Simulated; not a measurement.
Level of theory: DFT PBE, scalar-relativistic, plane waves, PAW, and for the lanthanide a 4f-in-core norm-conserving potential. All cells share a 690 eV cutoff and Γ-centred k meshes spaced about 0.3 Å⁻¹ or finer (0.25 for metals, 2π included). No spin polarisation.

All energies are static (0 K, no zero-point motion).

Two forms of SmAl2F were relaxed alike.

1.

```cif
data_structure
_symmetry_space_group_name_H-M 'P4/mmm'
_symmetry_Int_Tables_number 123
_cell_length_a 3.2400
_cell_length_b 3.2400
_cell_length_c 8.0002
_cell_angle_alpha 90.000
_cell_angle_beta 90.000
_cell_angle_gamma 90.000
_cell_volume 83.98
loop_
_atom_site_label
_atom_site_type_symbol
_atom_site_symmetry_multiplicity
_atom_site_Wyckoff_symbol
_atom_site_fract_x
_atom_site_fract_y
_atom_site_fract_z
_atom_site_occupancy
Sm1 Sm 1 b 0.00000 0.00000 0.50000 1
Al1 Al 2 h 0.50000 0.50000 0.76881 1
F1 F 1 c 0.50000 0.50000 0.00000 1
```

2.

```cif
data_structure
_symmetry_space_group_name_H-M 'P4/mmm'
_symmetry_Int_Tables_number 123
_cell_length_a 4.0394
_cell_length_b 4.0394
_cell_length_c 9.0471
_cell_angle_alpha 90.000
_cell_angle_beta 90.000
_cell_angle_gamma 90.000
_cell_volume 147.62
loop_
_atom_site_label
_atom_site_type_symbol
_atom_site_symmetry_multiplicity
_atom_site_Wyckoff_symbol
_atom_site_fract_x
_atom_site_fract_y
_atom_site_fract_z
_atom_site_occupancy
Sm1 Sm 2 g 0.00000 0.00000 0.31338 1
Al1 Al 2 h 0.50000 0.50000 0.18831 1
Al2 Al 2 f 0.00000 0.50000 0.00000 1
F1 F 2 e 0.00000 0.50000 0.50000 1
```

Question: Which form is favoured at zero pressure, and by what margin per atom?

Answer: Cell 2 is lower, by 267 meV/atom. Cell 1 has space group P4/mmm (No. 123), 21.0 Å³/atom and no gap on its mesh; cell 2 has space group P4/mmm (No. 123), 18.5 Å³/atom and no gap. Counting Al or Sm atoms around F (for each partner element, those within 1.25 times its shortest distance or 1.15 times the sum of covalent radii, where it is the nearest in units of that sum or under 1.3), cell 1 has F 2 and cell 2 has F 4. The denser one is the lower, and pressure would at first widen the difference. Both come from trial cells of a structure search, whose lowest cell (I4/mmm, 18.3 Å³/atom) lies 97 meV/atom below the lower of the two.

With atoms moved at random, cell 2 (by 97 meV/atom) fell into a lower structure. Cell 1 had no clear such test and can be a saddle point. Some types were kept out of the candidates beforehand, so the set may lack a known form.

The lanthanide is trivalent by construction, without f bands, f moments or other valences.

Wall-clock times, where recorded: PBE cell relaxation (3 runs, 4 to 8 atoms), 93 s to 4.4 min each on one thread; PBE phonon run, 12 min on 3 threads. They ran on Intel Xeon Platinum 8375C (Ice Lake). Launch command of the longest: `dft run input.yaml --threads 3 --pin off --max-ram 8448MiB --backend cpu --events-out ev --progress --plain --runs-dir out`. Each time covers all that its run computed. The hosts were shared, and the program was a development build.
